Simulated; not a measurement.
In TmN (rock salt type) the Tm atom of the primitive cell, with all its periodic images, is moved by 0.02 Å along x.

```xyz
2
Lattice="0.0000 2.4045 2.4045 2.4045 0.0000 2.4045 2.4045 2.4045 0.0000" Properties=species:S:1:pos:R:3 pbc="T T T"
Tm    0.0200    0.0000    0.0000
N     2.4045    2.4045    2.4045
```

All numbers below come from PBE, plane waves, PAW datasets (generated hard set).

Cutoff 700 eV; k-mesh 8×8×8 Γ-centred; Fermi–Dirac smearing of 0.1 eV; no spin polarisation; no spin–orbit coupling.

**Question.** What force results, and what does it mean for the zone-centre vibration?

**Answer.** The force on it along the displacement is -0.0708 eV/Å, a force constant of 3.54 eV/Å². With the reduced mass of 12.93 u the zone-centre optical mode lies at 273 cm⁻¹ (8.18 THz) in this finite-step estimate.

| atom | Fx (eV/Å) | Fy (eV/Å) | Fz (eV/Å) |
| --- | --- | --- | --- |
| Tm1 | -0.0708 | 0.0000 | 0.0000 |
| N2 | 0.0708 | 0.0000 | 0.0000 |

The k-mesh is modest, so these values aren't fully converged in k. The open f shell is treated without spin here, so this is a model state and not the ground state.
